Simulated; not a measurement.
Method: DFT PBE, scalar-relativistic, plane waves, PAW. All cells share a 420 eV cutoff and Γ-centred k meshes spaced about 0.3 Å⁻¹ or finer (0.25 for metals, 2π included). No spin polarisation.

Temperature and zero-point effects are left out.

Compare these two cells of Sn4P, each relaxed at this level.

A.

```
Sn P
1.0
    -2.78639    2.78639    4.32504
     2.78639   -2.78639    4.32504
     2.78639    2.78639   -4.32504
Sn P
4 1
Direct
  0.50000 0.00000 0.50000
  0.00000 0.50000 0.50000
  0.31009 0.31009 0.00000
  0.68991 0.68991 0.00000
  0.00000 0.00000 0.00000
```

B.

```
Sn P
1.0
    -3.47698    3.47698    2.75657
     3.47698   -3.47698    2.75657
     3.47698    3.47698   -2.75657
Sn P
4 1
Direct
  0.91684 0.41684 0.83368
  0.58316 0.08316 0.16632
  0.41684 0.58316 0.50000
  0.08316 0.91684 0.50000
  0.00000 0.00000 0.00000
```

Question: Which form is favoured at zero pressure, and by what margin per atom?

Answer: A is lower, by 7 meV/atom. A has space group I4/mmm (No. 139), 26.9 Å³/atom and no gap on its mesh; B has space group I422 (No. 97), 26.7 Å³/atom and no gap. Counting Sn atoms around P (those within 1.25 times the shortest such distance or 1.15 times the sum of covalent radii; the shortest distance is added where it is long for a bond), A has P 6 and B has P 8 from 2.9 Å. Even the lower one lies +0.13 eV/atom against the reference forms of the elements (uncorrected), so neither is stable at this level. In A, around Sn on a site of symmetry mmm lie 2 P at 2.79 Å and 4 Sn at 3.23 Å; Sn on a site of symmetry 4mm is surrounded by 1 P at 2.68 Å and 5 Sn at 3.23–3.29 Å; P is surrounded by 6 Sn at 2.68–2.79 Å. In B, Sn is surrounded by 2 P at 2.93 Å, 3 Sn at 3.21–3.28 Å and 8 Sn at 3.60–3.66 Å; P is surrounded by 8 Sn at 2.93 Å. Both come from trial cells of a structure search, whose lowest cell (P-3m1, 26.9 Å³/atom) lies 79 meV/atom below the lower of the two.

For metals, differences of a few meV/atom aren't resolved. Cells relaxed within their symmetry can be saddle points. Some candidate types were left out of the draw beforehand, so a known form may be missing.

Cost: 3 of the runs behind this (PBE cell relaxation; inputs of 5 atoms) took 81 s to 2.4 min of wall time each, on one thread of Intel Xeon at 2.7 GHz. Launch command: `dft run input.yaml --threads 1 --pin off --max-ram 2560MiB --backend cpu --events-out ev --progress --plain --runs-dir out`. The hosts were shared, and the program was a development build.
